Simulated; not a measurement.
## Relaxing MoC₂

Computed with DFT PBE, scalar-relativistic, plane waves, PAW. Cutoff 420 eV, Γ-centred k mesh, Gaussian smearing, no spin polarisation in the final step.

The start puts MoC₂ on the sites of a reported MgGa2 cell (P6_3/mmc, No. 194), with Mo in place of Mg, C in place of Ga, at a guessed volume.

```yaml
crystal:
  lattice:
    - [3.54676, 0.00000, 0.00000]
    - [-1.77338, 3.07159, 0.00000]
    - [0.00000, 0.00000, 5.70193]
  atoms:
    - { symbol: Mo, position: [0.00000, 0.00000, 0.25000] }
    - { symbol: Mo, position: [0.00000, 0.00000, 0.75000] }
    - { symbol: C, position: [0.33333, 0.66667, 0.45000] }
    - { symbol: C, position: [0.66667, 0.33333, 0.95000] }
    - { symbol: C, position: [0.33333, 0.66667, 0.05000] }
    - { symbol: C, position: [0.66667, 0.33333, 0.55000] }
```

Cell and atoms relax at zero pressure; the relaxation can't lower the symmetry of the start. After a coarse first stage the cell is made exact in the group found at 0.06 Å.

The zero of energy is the elements' standard structures at the same level; no fitted shifts are applied.

Task: What does it relax into?

Result: It ends in P6/mmm (No. 191). Conventional cell: a = 2.514 Å, c = 9.508 Å. Around Mo lie 6 Mo at 2.51 Å; C is coordinated by 3 C at 1.45 Å.

```xyz
3
Lattice="2.5140 0.0000 0.0000 -1.2570 2.1772 0.0000 0.0000 0.0000 9.5082" Properties=species:S:1:pos:R:3 pbc="T T T"
Mo    0.0000    0.0000    4.7541
C     0.0000    1.4515    0.0000
C     1.2570    0.7257    0.0000
```

Task: What are its volume, energy, density and gap?

Result: The volume per atom is 17.3 Å³, the density is 3.8 g/cm³ and the energy over the elements is 0.84 eV/atom. The gap on the 21×21×6 mesh is 0 eV (a metal).

The final run used a 21×21×6 mesh on its 3-atom cell and 0.10 eV smearing. The k mesh leaves about 4 meV/atom of noise in metals. Weakly bound directions are ill-defined at this level, which has no dispersion term. A structure relaxed within its symmetry needn't be a true minimum.

Time and hardware: 6 timed runs behind this took 2.4 to 93 s of wall time each (median 18 s), on one thread (processor not recorded). For example: PBE single point (6 atoms), 2.4 s; PBE cell relaxation (3 runs, 3 to 6 atoms), 33 to 93 s each. This isn't a like-for-like benchmark. The program was a development build.
